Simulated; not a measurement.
Below is a relaxed structure of SnSe. The cell was found from a structure generator's guess, not taken from experiment.

The calculation used an electronic-structure code, DFT PBE, scalar-relativistic, plane waves, PAW. Cutoff 420 eV, Γ-centred mesh, Gaussian smearing, no spin polarisation.

```xyz
8
Lattice="6.1627 0.0000 0.0000 3.0500 6.4546 0.0000 3.0543 -0.0410 6.4690" Properties=species:S:1:pos:R:3 pbc="T T T"
Sn    6.2316    4.9726    4.1032
Sn    6.2353    1.4405    2.3658
Sn    3.1520    4.0817    1.4723
Sn    9.3104    2.3317    4.9963
Se    6.0363    4.0739    1.4901
Se    6.0341    2.3400    4.9795
Se    9.1153    4.9493    4.1108
Se    2.9527    1.4644    2.3581
```

Energies over the elements count from the elements' standard structures at the same level, with no fitted energy shifts. The references include grey tin.

Question: What space group does it have?

Answer: P1 (No. 1). Conventional cell: a = 6.163 Å, b = 7.139 Å, c = 7.154 Å, α = 79.8°, β = 64.7°, γ = 64.7°. Sn on its first site has 3 Se at 2.77–2.88 Å and 2 Se at 3.28–3.43 Å; Sn on its second site has 3 Se at 2.77–2.88 Å and 2 Se at 3.28–3.43 Å; Sn on its third site is surrounded by 3 Se at 2.77–2.88 Å and 2 Se at 3.28–3.42 Å; Se on its first site has 3 Sn at 2.77–2.88 Å and 2 Sn at 3.28–3.42 Å; 4 more sites not described.

Question: What is its formation energy per atom?

Answer: −0.391 eV/atom. It lies below the elements, which doesn't yet make it stable against other compounds or structures.

Question: Is it a metal?

Answer: No, the gap on the 6×4×4 mesh is 1.00 eV.

The last run used a 6×4×4 mesh (in the run's order of axes) for its 8-atom cell and Gaussian smearing of 0.02 eV. Weakly bound directions are ill-defined at this level, which has no dispersion term. Kohn–Sham gaps at this level usually fall short of measured ones. The reference form of Se is held partly by dispersion forces, which this level lacks. This cell was reached by moving the atoms of another relaxed cell at random and relaxing again, last within the group found; it had no such test of its own.

Wall-clock times with 8 atoms in the input, where recorded: PBE single point, 18 s; PBE cell relaxation, 2 min. They ran on 4 threads of Intel Xeon Platinum 8259CL (Skylake/Cascade Lake). Launch command: `dft run input.yaml --threads 4 --pin off --max-ram 8192MiB --backend cpu --events-out ev --progress --plain --runs-dir out`. Each time covers all that its run computed. The hosts were shared, so the times are rough. The program was a development build.
